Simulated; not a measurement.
Method: DFT PBE, scalar-relativistic, plane waves, PAW. All cells share a 420 eV cutoff and Γ-centred k meshes spaced at most about 0.3 Å⁻¹ (about 0.25 or finer for metals, 2π included). No spin polarisation.

Formation energies are uncorrected and refer to the elements' standard structures at the same level (N₂ as a molecule).

These are static total energies at zero pressure. The comparison covers the computed candidates alone.

A search for LaLu2N3 gave 5 distinct relaxed structures. Coordination counts N atoms around La and Lu (those within 1.25 times the shortest such distance or 1.15 times the sum of covalent radii). Cells relaxed within their symmetry can be saddle points.

Task: Which structure of LaLu2N3 came out lowest?

Result: The one with La and Lu ordered on rock salt sites, space group P-3m1 (No. 164), reached from: a cell proposed by chemical analogy. It has a = 3.483 Å, c = 8.627 Å, 15.1 Å³/atom, no gap on the mesh. Around La lie 6 N at 2.58 Å, 6 La at 3.48 Å and 6 Lu at 3.58 Å; Lu is surrounded by 6 N at 2.42 Å, 9 Lu at 3.37–3.48 Å and 3 La at 3.58 Å; around N on a site of symmetry -3m lie 6 Lu at 2.42 Å; N on a site of symmetry 3m has 3 Lu at 2.42 Å and 3 La at 2.58 Å. Its energy over the elements is −1.53 eV/atom. Whether it is stable depends on the other phases of the system, which aren't compared here. An observed structure of this formula, if there is one, may be missing.

```cif
data_structure
_symmetry_space_group_name_H-M 'P-3m1'
_symmetry_Int_Tables_number 164
_cell_length_a 3.4828
_cell_length_b 3.4828
_cell_length_c 8.6265
_cell_angle_alpha 90.000
_cell_angle_beta 90.000
_cell_angle_gamma 120.000
_cell_volume 90.62
loop_
_atom_site_label
_atom_site_type_symbol
_atom_site_symmetry_multiplicity
_atom_site_Wyckoff_symbol
_atom_site_fract_x
_atom_site_fract_y
_atom_site_fract_z
_atom_site_occupancy
La1 La 1 a 0.00000 0.00000 0.00000 1
Lu1 Lu 2 d 0.66667 0.33333 0.65692 1
N1 N 1 b 0.00000 0.00000 0.50000 1
N2 N 2 d 0.66667 0.33333 0.18693 1
```

Task: How much higher is the Immm structure with 15.3 Å³/atom and coordination La 6, Lu 6 (reached from: a cell proposed by chemical analogy)?

Result: 25 meV/atom. It has no gap on its mesh.

Task: How much higher is the C2/c structure with 15.3 Å³/atom and coordination La 6, Lu 6 (reached from: a cell proposed by chemical analogy)?

Result: 24 meV/atom. Its gap on the mesh is 0.13 eV.

Some types were kept out of the candidates beforehand, so the set may lack a known form.
